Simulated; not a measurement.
Gd2TeO2 (La2O2Te-type structure)

Computed with an electronic-structure code (plane waves, PAW, 500 eV cutoff): r²SCAN, scalar-relativistic, collinear spin, 8×8×8 k-mesh, Gaussian smearing of 0.05 eV; PAW files: the program's generated set soft_2.

```yaml
crystal:
  lattice:
    - [-1.98189, 1.98189, 6.30609]
    - [1.98189, -1.98189, 6.30609]
    - [1.98189, 1.98189, -6.30609]
  atoms:
    - { symbol: Gd, position: [0.33872, 0.33872, 0.00000] }
    - { symbol: Gd, position: [0.66128, 0.66128, 0.00000] }
    - { symbol: O, position: [0.75000, 0.25000, 0.50000] }
    - { symbol: O, position: [0.25000, 0.75000, 0.50000] }
    - { symbol: Te, position: [0.00000, 0.00000, 0.00000] }
```

The start was a prototype's sites filled with these elements; the Crystallography Open Database holds the compound in this structure.

Magnetic state: antiferromagnetic, site spin moments Gd 6.85, -6.85 μB.

The cell is relaxed to zero pressure at this level.

The cell has space group I4/mmm (read at 0.01 Å). In it the stress is -0.02, -0.02, -0.02, 0.00, 0.00, 0.00 GPa and the largest force component 0.000 eV/Å. Each change below starts from this cell, without further relaxation. Stress is in GPa, positive in compression, in the order xx, yy, zz, yz, xz, xy; energies are counted from the cell above.

Problem. One atom was moved along a Cartesian axis, and these forces appeared. Which atom, and about how far?
```
atom  Fx (eV/Å)     Fy      Fz
 Gd1      0.084  0.000  -0.002
 Gd2      0.207  0.000  -0.026
  O3     -0.513  0.000   0.027
  O4      0.194  0.000   0.003
 Te5      0.029  0.000  -0.002
```

Solution. Atom 3 (O) is moved by 0.05 Å along x; the energy changes by 12.8 meV per cell.

Problem. What stress follows from an engineering strain of -1 % in xz, atoms carried along?

Solution. 0.00, -0.01, 0.00, 0.00, 0.54, 0.00 GPa; the energy changes by 1.7 meV per cell.
```
atom  Fx (eV/Å)     Fy      Fz
 Gd1      0.091  0.000   0.002
 Gd2     -0.091  0.000  -0.002
  O3      0.026  0.000   0.001
  O4     -0.026  0.000  -0.001
 Te5      0.000  0.000   0.000
```
The change of the stress over the strain gives a clamped-atom stiffness of about 54 GPa for this component.
In a harmonic crystal the energy would rise by V(½Cε² − σ₀ε), with σ₀ the stress of the unstrained cell, = 1.7 meV, which matches.

No spin–orbit coupling, a notable omission for heavy elements. The run wasn't fully tested for a lower electronic state. Site moments are of spin, integrated over atomic spheres.

Run times: 3 timed runs behind this (inputs of 5 atoms) needed 89 s to 2.7 min of wall time each, on 4 threads of Arm Neoverse V2. Launch command: `dft run input.yaml --threads 4 --pin off --max-ram 8192MiB --backend cpu --events-out ev --progress --plain --runs-dir out`. The hosts were shared, and the program was a development build.
